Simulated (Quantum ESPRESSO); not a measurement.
# blue phosphorene, layer by layer, part 2 of 7

Aim: screening, gap and ionisation potential of blue phosphorene against the number of layers.

Quantum ESPRESSO 7.5; plane-wave DFT, PBE, GBRV ultrasoft pseudopotentials.

So far. Step 2 (Variable-cell relaxation, 1 layer):  The last row is no step: it is a fresh SCF in the final cell with a new plane-wave basis, +0 meV from the row before.

## 3. Self-consistent run, 1 layer: no field

The zero-field run is the reference. tefield and dipfield are on already, so that all runs share k-points and boundary.

Level of this step: plane-wave DFT, PBE, GBRV ultrasoft pseudopotentials (Quantum ESPRESSO 7.5).

n1.f0.in reads:

```
&control
  prefix = 'n1.f0'
  outdir = './out'
  pseudo_dir = './pseudo'
  calculation = 'scf'
  tprnfor = .true.
  tefield = .true.
  dipfield = .true.
/
&system
  ibrav = 0
  nat = 2
  ntyp = 1
  ecutwfc = 40
  ecutrho = 200
  occupations = 'smearing'
  smearing = 'fd'
  degauss = 0.004
  edir = 3
  emaxpos = 0.97
  eopreg = 0.04
  eamp = 0.0
  nbnd = 9
/
&electrons
  conv_thr = 1e-09
  mixing_beta = 0.4
  electron_maxstep = 120
  mixing_mode = 'plain'
/
ATOMIC_SPECIES
  P   30.9738  p_pbe_v1.5.uspp.F.UPF
CELL_PARAMETERS angstrom
  3.25302999600000 0.00000000000000 0.00000000000000
  -1.62651499800000 2.81720661600000 0.00000000000000
  0.00000000000000 0.00000000000000 18.24000000000000
ATOMIC_POSITIONS crystal
  P   0.666666666700 0.333333333300 0.465873139800
  P   0.333333333300 0.666666666700 0.534126860200
K_POINTS automatic
  12 12 1 0 0 0
```

Started as:

```console
$ OMP_NUM_THREADS=1 mpirun -n 4 pw.x -nk 4 -in n1.f0.in > n1.f0.out
```

Output:

```text
[banner, memory and clock lines left out]
Program PWSCF v.7.5 starts
[citation notice left out]

[...]
bravais-lattice index     =            0
     lattice parameter (alat)  =       6.1473  a.u.
     unit-cell volume          =    1128.0496 (a.u.)^3
     number of atoms/cell      =            2
     number of atomic types    =            1
     number of electrons       =        10.00
     number of Kohn-Sham states=            9
     kinetic-energy cutoff     =      40.0000  Ry
     charge density cutoff     =     200.0000  Ry
     scf convergence threshold =      1.0E-09
     mixing beta               =       0.4000
     number of iterations used =            8  plain     mixing
     Exchange-correlation=  SLA  PW   PBX  PBC
                           (   1   4   3   4   0   0   0)

[...]
PseudoPot. # 1 for P  read from file:
     ./pseudo/p_pbe_v1.5.uspp.F.UPF
     Pseudo is Ultrasoft + core correction, Zval =  5.0
     Generated by new atomic code, or converted to UPF format
     Using radial grid of  903 points,  6 beta functions with:
                l(1) =   0
                l(2) =   0
                l(3) =   1
                l(4) =   1
                l(5) =   2
                l(6) =   2
     Q(r) pseudized with  8 coefficients,  rinner =    1.300   1.300   1.300
                                                       1.300   1.300

     atomic species   valence    mass     pseudopotential
     P                 5.00    30.97380     P ( 1.00)

     No symmetry found

[...]
number of k points=    74  Fermi-Dirac smearing, width (Ry)=  0.0040
[...]
Dense  grid:    53765 G-vectors     FFT dimensions: (  27,  27, 160)

     Smooth grid:    38635 G-vectors     FFT dimensions: (  25,  25, 144)

     Initial potential from superposition of free atoms

     starting charge       9.9997, renormalised to      10.0000

     negative rho (up, down):  7.064E-05 0.000E+00

     Adding external electric field

     Computed dipole along edir(3) :
        Dipole               -0.0000 Ry au,         -0.0000 Debye
        Dipole field         -0.0000 Ry au,

        Potential amp.        0.0000 Ry
        Total length         33.0899 bohr

     Starting wfcs are    8 randomized atomic wfcs +    1 random wfcs

     per-process dynamical memory:    40.3 Mb

     Self-consistent Calculation

     iteration #  1     ecut=    40.00 Ry     beta= 0.40
     Davidson diagonalization with overlap
     ethr =  1.00E-02,  avg # of iterations =  5.0

     Threshold (ethr) on eigenvalues was too large:
     Diagonalizing with lowered threshold

     Davidson diagonalization with overlap
     ethr =  3.13E-04,  avg # of iterations =  2.8

     negative rho (up, down):  1.111E-04 0.000E+00

     Adding external electric field

     Computed dipole along edir(3) :
        Dipole               -0.0000 Ry au,         -0.0000 Debye
        Dipole field         -0.0000 Ry au,

        Potential amp.        0.0000 Ry
        Total length         33.0899 bohr

     total energy              =     -31.03265236 Ry
     estimated scf accuracy    <       0.03154893 Ry

     iteration #  2     ecut=    40.00 Ry     beta= 0.40
[...]
negative rho (up, down):  1.457E-04 0.000E+00

[...]
Dipole               -0.0000 Ry au,         -0.0000 Debye
[...]
total energy              =     -31.03140022 Ry
     estimated scf accuracy    <       0.00894300 Ry

     iteration #  3     ecut=    40.00 Ry     beta= 0.40
[...]
negative rho (up, down):  1.548E-04 0.000E+00

[...]
Dipole               -0.0000 Ry au,         -0.0001 Debye
[...]
total energy              =     -31.03192293 Ry
     estimated scf accuracy    <       0.00027342 Ry

     iteration #  4     ecut=    40.00 Ry     beta= 0.40
[...]
negative rho (up, down):  1.609E-04 0.000E+00

[...]
Dipole                0.0000 Ry au,          0.0001 Debye
[...]
total energy              =     -31.03207590 Ry
     estimated scf accuracy    <       0.00002131 Ry

     iteration #  5     ecut=    40.00 Ry     beta= 0.40
[...]
negative rho (up, down):  1.643E-04 0.000E+00

[...]
Dipole               -0.0003 Ry au,         -0.0007 Debye
[...]
total energy              =     -31.03210035 Ry
     estimated scf accuracy    <       0.00000402 Ry

     iteration #  6     ecut=    40.00 Ry     beta= 0.40
[...]
negative rho (up, down):  1.672E-04 0.000E+00

[...]
Dipole                0.0002 Ry au,          0.0004 Debye
[...]
total energy              =     -31.03210278 Ry
     estimated scf accuracy    <       0.00000037 Ry

     iteration #  7     ecut=    40.00 Ry     beta= 0.40
[...]
negative rho (up, down):  1.689E-04 0.000E+00

[...]
Dipole                0.0000 Ry au,          0.0000 Debye
[...]
total energy              =     -31.03210303 Ry
     estimated scf accuracy    <       0.00000016 Ry

     iteration #  8     ecut=    40.00 Ry     beta= 0.40
[...]
negative rho (up, down):  1.699E-04 0.000E+00

[...]
Dipole               -0.0000 Ry au,         -0.0000 Debye
[...]
total energy              =     -31.03210304 Ry
     estimated scf accuracy    <       0.00000003 Ry

     iteration #  9     ecut=    40.00 Ry     beta= 0.40
[...]
negative rho (up, down):  1.706E-04 0.000E+00

[...]
Dipole                0.0000 Ry au,          0.0000 Debye
[...]
total energy              =     -31.03210305 Ry
     estimated scf accuracy    <          3.1E-09 Ry

     iteration # 10     ecut=    40.00 Ry     beta= 0.40
[...]
negative rho (up, down):  1.717E-04 0.000E+00

[...]
Dipole               -0.0000 Ry au,         -0.0000 Debye
[...]
End of self-consistent calculation

          k = 0.0000 0.0000 0.0000 (  4845 PWs)   bands (ev):

   -17.5846  -9.8198  -3.8206  -3.3811  -3.3811   0.6539   0.6539   0.6600
     1.9866

          k = 0.0000 0.0962 0.0000 (  4821 PWs)   bands (ev):

   -17.4704  -9.7398  -4.2812  -3.7515  -3.6380   0.3459   0.9801   1.5016
     2.1398

[...]
the Fermi energy is    -2.3606 ev

!    total energy              =     -31.03210306 Ry
     estimated scf accuracy    <          1.9E-10 Ry
     smearing contrib. (-TS)   =      -0.00000000 Ry
     internal energy E=F+TS    =     -31.03210306 Ry

     The total energy is F=E-TS. E is the sum of the following terms:
     one-electron contribution =    -148.64811299 Ry
     hartree contribution      =      75.76325213 Ry
     xc contribution           =     -11.78338225 Ry
     ewald contribution        =      53.63614005 Ry
     electric field correction =       0.00000000 Ry

     convergence has been achieved in  10 iterations

     negative rho (up, down):  1.717E-04 0.000E+00

     Forces acting on atoms (cartesian axes, Ry/au):

     atom    1 type  1   force =     0.00000003   -0.00000006   -0.00134794
     atom    2 type  1   force =    -0.00000003    0.00000006    0.00134794

     Total force =     0.001906     Total SCF correction =     0.000023

[...]
```

The job ended after 18 s (4 MPI ranks of Arm Neoverse V1, shared host; peak memory 0.36 GiB).

This step gave:

```
free energy                          : -422.2133 eV
dipole along the normal              : 0 e·Å
valence top, on the run's zero       : -3.370 eV
conduction bottom, on the run's zero : -1.383 eV
gap by band count                    : 1.987 eV
```

The run needed 10 iterations to bring the estimated error under 1e-09 Ry; the largest force on any atom, held or free, is 0.03 eV/Å.

## 4. Potential by pp.x, 1 layer

The vacuum level is read from the electrostatic potential (plot_num = 11), averaged over planes.

n1.f0.pot.in reads:

```
&inputpp
  prefix = 'n1.f0'
  outdir = './out'
  filplot = 'n1.f0.pot.dat'
  plot_num = 11
/
```

Started as:

```console
$ OMP_NUM_THREADS=1 mpirun -n 4 pp.x -in n1.f0.pot.in > n1.f0.pot.out
```

Output:

```text
[banner, memory and clock lines left out]
Program POST-PROC v.7.5 starts

          URL

     ./out/n1.f0.save/

     IMPORTANT: XC functional enforced from input :
     Exchange-correlation= PBE
                           (   1   4   3   4   0   0   0)
     Any further DFT definition will be discarded
     Please, verify this is what you really want

     negative rho (up, down):  1.717E-04 0.000E+00

     Adding external electric field

     Computed dipole along edir(3) :
        Dipole               -0.0000 Ry au,         -0.0000 Debye
        Dipole field         -0.0000 Ry au,

        Potential amp.        0.0000 Ry
        Total length         33.0899 bohr

     Calling punch_plot, plot_num =  11

     Adding external electric field

     Computed dipole along edir(3) :
        Dipole               -0.0000 Ry au,         -0.0000 Debye
        Dipole field         -0.0000 Ry au,

        Potential amp.        0.0000 Ry
        Total length         33.0899 bohr

     Writing data to file  n1.f0.pot.dat
     Message from routine chdens:
     namelist plot not found or invalid, exiting
```

It took 0.8 s on 4 MPI ranks; peak memory 0.08 GiB.

This step gave:

```
slope of the potential above                                          : 4.80e-5 eV/Å
upper vacuum line continued to the top atoms, over the valence top    : 6.188 eV
slope of the potential below                                          : -3.90e-5 eV/Å
lower vacuum line continued to the bottom atoms, over the valence top : 6.188 eV
vacuum level at the upper face over the valence top of the mesh       : 6.189 eV
vacuum level at the lower face over the valence top of the mesh       : 6.188 eV
```

Electrostatic potential energy of an electron, with the sawtooth; zero at the highest filled level of the SCF mesh. The potential energy, planar mean by z:

z (Å), potential energy, planar mean (eV) and a bar from the least value:
```
      0.0        6.2 ##############################
      0.5        6.2 ##############################
      1.0        6.2 ##############################
      1.5        6.2 ##############################
      2.0        6.2 ##############################
      2.5        6.2 ##############################
      3.0        6.2 ##############################
      3.5        6.2 ##############################
      4.0        6.2 ##############################
      4.5        6.2 ##############################
      5.0        6.2 ##############################
      5.5        6.2 ##############################
      6.0        6.1 ##############################
      6.5        6.0 ##############################
      7.0        5.5 #############################
      7.5        3.3 ##########################
      8.0       -4.5 #############
      8.5      -13.0 
      9.0       -9.1 ######
      9.5      -12.0 ##
     10.0      -10.0 #####
     10.5        0.7 #####################
     11.0        4.8 ############################
     11.5        5.9 #############################
     12.0        6.1 ##############################
     12.5        6.2 ##############################
     13.0        6.2 ##############################
     13.5        6.2 ##############################
     14.0        6.2 ##############################
     14.5        6.2 ##############################
     15.0        6.2 ##############################
     15.5        6.2 ##############################
     16.0        6.2 ##############################
     16.5        6.2 ##############################
     17.0        6.2 ##############################
     17.5        6.2 ##############################
     18.0        6.2 ##############################
```

## 5. SCF with pw.x, 1 layer: field 0.1 V/Å

eamp is the field in Hartree atomic units (1 a.u. = 51.42 V/Å). With dipfield on, it is the field in the vacuum beside an isolated sheet. The run starts from the density of the one before.

n1.f1.in is the input of step 3 with these lines changed:

```diff
@@ -1,3 +1,3 @@
 &control
-  prefix = 'n1.f0'
+  prefix = 'n1.f1'
   outdir = './out'
@@ -21,3 +21,3 @@
   eopreg = 0.04
-  eamp = 0.0
+  eamp = 0.00194469
   nbnd = 9
@@ -29,2 +29,3 @@
   mixing_mode = 'plain'
+  startingpot = 'file'
 /
```

Started as:

```console
$ cp -r out/n1.f0.save out/n1.f1.save
$ OMP_NUM_THREADS=1 mpirun -n 4 pw.x -nk 4 -in n1.f1.in > n1.f1.out
```

Output:

```text
[banner, memory and clock lines left out]
Program PWSCF v.7.5 starts
[...]
number of electrons       =        10.00
     number of Kohn-Sham states=            9
     kinetic-energy cutoff     =      40.0000  Ry
     charge density cutoff     =     200.0000  Ry
[...]
number of k points=    74  Fermi-Dirac smearing, width (Ry)=  0.0040
[...]
Dense  grid:    53765 G-vectors     FFT dimensions: (  27,  27, 160)
[...]
The initial density is read from file :
[...]
negative rho (up, down):  1.717E-04 0.000E+00
[...]
Starting wfcs are    8 randomized atomic wfcs +    1 random wfcs
[...]
negative rho (up, down):  1.710E-04 0.000E+00
[...]
estimated scf accuracy    <       0.00252567 Ry
[...]
negative rho (up, down):  1.711E-04 0.000E+00
[...]
estimated scf accuracy    <       0.00874875 Ry
[...]
negative rho (up, down):  1.712E-04 0.000E+00
[...]
estimated scf accuracy    <       0.00000796 Ry
[...]
negative rho (up, down):  1.713E-04 0.000E+00
[...]
estimated scf accuracy    <       0.00000386 Ry
[...]
negative rho (up, down):  1.715E-04 0.000E+00
[...]
estimated scf accuracy    <       0.00000004 Ry
[...]
negative rho (up, down):  1.716E-04 0.000E+00
[...]
Computed dipole along edir(3) :
        Dipole                0.0360 Ry au,          0.0914 Debye
        Dipole field          0.0004 Ry au,
        E field amplitude [Ha a.u.]:  1.9447E-03
        Potential amp.        0.1022 Ry
        Total length         33.0899 bohr
[...]
the Fermi energy is    -2.3458 ev
!    total energy              =     -31.03217297 Ry
     estimated scf accuracy    <          7.7E-10 Ry
     smearing contrib. (-TS)   =      -0.00000000 Ry
     internal energy E=F+TS    =     -31.03217297 Ry
[...]
one-electron contribution =    -148.64773278 Ry
     hartree contribution      =      75.76290834 Ry
     xc contribution           =     -11.78336312 Ry
     ewald contribution        =      53.63614005 Ry
     electric field correction =      -0.00012546 Ry
     convergence has been achieved in   6 iterations
     negative rho (up, down):  1.716E-04 0.000E+00
[...]
Total force =     0.001918     Total SCF correction =     0.000016
[...]
```

Wall time 15 s (4 MPI ranks); peak memory 0.31 GiB; 59 s of CPU time.

This step gave:

* free energy: -422.2142 eV
* Fermi energy: -2.346 eV
* dipole along the normal: 0.01903 e·Å
* valence top, on the run's zero: -3.356 eV
* conduction bottom, on the run's zero: -1.369 eV

(Continued in part 3 of 7.)

[Logs are printed without paths, hosts, clocks, repeated set-up lines and the standing remarks that a program may print on its own settings, such as how far it seeks lower states.]

[Hosts, paths, dates, database ids (printed as entryN), source tags and the programs' standing remarks are cut or masked in the printed files.]

[Maps of the electrostatic potential energy from the unnamed code leave out the sawtooth potential of an applied field or a dipole correction, so their vacuum need not be flat; planar profiles and work functions include it.]
